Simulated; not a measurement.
The elements of this relaxed trial crystal are hidden behind letters.

```
lattice vectors (Å)
  -2.2423    2.2423    4.1600
   2.2423   -2.2423    4.1600
   2.2423    2.2423   -4.1600
fractional positions
X 0.5000 0.5000 0.0000
Z 0.0000 0.0000 0.0000
Z 0.7500 0.2500 0.5000
Z 0.2500 0.7500 0.5000
Q 0.7716 0.7716 0.0000
Q 0.2284 0.2284 0.0000
Q 0.5000 0.0000 0.5000
Q 0.0000 0.5000 0.5000
```

Theory: DFT PBE, scalar-relativistic, plane waves, PAW. The final run on the 8-atom cell used 420 eV, a Γ-centred 8×8×8 mesh, 0.02 eV smearing and no spin polarisation.

| Property | Result |
| --- | --- |
| Space group | I4/mmm (No. 139) |
| Conventional cell | a = 4.485 Å, c = 8.320 Å |
| Volume per atom | 10.46 Å³ |
| Density | 4.48 g/cm³ |
| Formation energy | −1.004 eV/atom |
| Gap on the 8×8×8 mesh of the 8-atom cell | 1.83 eV |

Energies are uncorrected and count from the elements' standard states at the same level.

Question: X is a d-block element of period 5, Z is a p-block element of period 3 and Q is a p-block element of period 2. Which elements are they?

Answer: X = Y, Z = Al, Q = N, so the formula is YAl3N4. Density times volume gives a mean mass of 4.48 × 10.46/1.6605 = 28.2 u per atom, and this set has 28.2 u. Y has 6 N at 2.24–2.26 Å and 12 Al at 3.06–3.17 Å; Al on a site of symmetry 4/mmm is surrounded by 2 N at 1.90 Å, 4 N at 2.24 Å, 8 Al at 3.06 Å and 4 Y at 3.17 Å; around N on a site of symmetry 4mm lie 1 Al at 1.90 Å, 4 Al at 2.25 Å and 1 Y at 2.26 Å; 2 more sites not described. Other sets within the hints have nearly the same mass, so mass alone doesn't settle it; this one was computed.

Kohn–Sham gaps at this level usually fall short of measured ones. A structure relaxed within its symmetry needn't be a true minimum. Another cell of YAl3N4 relaxed alike, in P-4m2, lies 218 meV/atom lower, so this cell isn't the stable form at this level.

Wall-clock times with 8 atoms in the input, where recorded: PBE single point (2 runs), 2.7 to 9.8 s each; PBE cell relaxation (3 runs), 12 to 21 s each. They ran on one thread of AMD EPYC 9R45 (Zen 5). Launch command: `dft run input.yaml --threads 1 --pin off --max-ram 2560MiB --backend cpu --events-out ev --progress --plain --runs-dir out`. This isn't a like-for-like benchmark. The hosts were shared with other jobs. The program was a development build.
